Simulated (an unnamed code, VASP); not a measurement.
Two plane-wave programs on Ni

INCAR

```
SYSTEM = Ni
  ALGO = Normal
  EDIFF = 1E-6
  ENCUT = 520
  GGA = RP
  ISIF = 2
  ISMEAR = -1
  LASPH = .True.
  LCHARG = .False.
  LREAL = .False.
  LWAVE = .False.
  NBANDS = 22
  NELM = 60
  PREC = Accurate
  SIGMA = 0.1
```

Contents of KPOINTS:

```
k-points
0
Gamma
  10 10 15
  0 0 0
```

File POSCAR:

```
Ni
1.0
    4.1368496971      0.0000000000      0.0000000000
   -2.0684248485      3.5826169293      0.0000000000
    0.0000000000      0.0000000000      2.4900668655
Ni
3
Direct
    0.0000000000      1.0000000000      0.0000000000
    0.3333333333      0.6666666667      0.5000000000
    0.6666666667      0.3333333333      0.5000000000
```

Input for the unnamed code:

```yaml
crystal:
  lattice:
    - [4.1368496971, 0.0, 0.0]
    - [-2.0684248485, 3.5826169293, 0.0]
    - [0.0, 0.0, 2.4900668655]
  atoms:
    - { symbol: Ni, position: [0.0, 1.0, 0.0] }
    - { symbol: Ni, position: [0.3333333333, 0.6666666667, 0.5] }
    - { symbol: Ni, position: [0.6666666667, 0.3333333333, 0.5] }
hamiltonian:
  xc: rpbe
  pseudopotentials:
    kind: paw
    paw:
      Ni: "pseudopotentials/Ni.paw"
basis:
  ecutwfc: 420
  fft_grid_basis: typed
kpoints:
  mp_grid: { grid: [10, 10, 15], shift: [0, 0, 0] }
magnetization:
  spin_polarized: false
scf:
  occupations: { method: fermi_dirac, width: 0.1 }
  lower_state_search: "off"
output:
  stress: true
```

Alike in both runs: task single point; functional RPBE; k mesh 10 × 10 × 15; occupations fermi-dirac, width 0.1 eV; no spin polarisation.

|  | VASP | unnamed code |
| --- | --- | --- |
| version | VASP 6.6.1 | unnamed code |
| potentials or method | VASP PAW PBE potentials, release 64 (Ni) | plane waves (420 eV) with PAW, scalar-relativistic |
| plane-wave cutoff (eV) | 520 | 420 |
| valence electrons in the cell | 30 | 54 |

```csv
,VASP,unnamed code,unnamed code less VASP
pressure (GPa),-10.7,-11.1,-0.38
largest component of the traceless stress (GPa),0.19,0.25,+0.067
```

The two sets of potentials don't hold the same shells in valence.

Caveats: the PAW data sets were made with another functional, which shifts forces and pressure a little (VASP); the run has no spin polarisation. Spin polarisation is off, so any magnetic state and its effect on volume and gap are missing.
